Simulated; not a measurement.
**Relaxing carbon (A15)**

The calculation used an electronic-structure code, DFT, RPBE, plane waves (420 eV) with PAW, scalar-relativistic. The PAW files were generated under PBE, with cores re-solved for the functional.

k-point mesh 7×7×7, Fermi-Dirac smearing 0.1 eV, no spin polarisation. Cell and atoms relax.

Starting structure:

```cif
data_structure
_symmetry_space_group_name_H-M 'P 1'
_symmetry_Int_Tables_number 1
_cell_length_a 3.7546
_cell_length_b 3.7546
_cell_length_c 3.7546
_cell_angle_alpha 90.000
_cell_angle_beta 90.000
_cell_angle_gamma 90.000
_cell_volume 52.93
loop_
_atom_site_label
_atom_site_type_symbol
_atom_site_fract_x
_atom_site_fract_y
_atom_site_fract_z
_atom_site_occupancy
C1 C 0.00000 0.00000 0.00000 1
C2 C 0.50000 0.50000 0.50000 1
C3 C 0.25000 0.00000 0.50000 1
C4 C 0.75000 0.00000 0.50000 1
C5 C 0.50000 0.25000 0.00000 1
C6 C 0.50000 0.75000 0.00000 1
C7 C 0.00000 0.50000 0.25000 1
C8 C 0.00000 0.50000 0.75000 1
```

What cell does the relaxation end in?

Pm-3n with a = 3.902 Å; 7.43 Å³ per atom against 6.62 at the start (12.3 %).

How much energy does the relaxation gain?

48.9 meV per atom.

Run time: the RPBE relaxation behind this (8 atoms in its input) took 4.4 s (wall time) on 4 threads of Arm Neoverse V1, with a peak memory of 0.34 GiB. Command: `dft run input.yaml --threads 4 --pin off --max-ram 8192MiB --backend cpu --events-out ev --progress --plain --runs-dir out`. The host was shared, and the program was a development build.
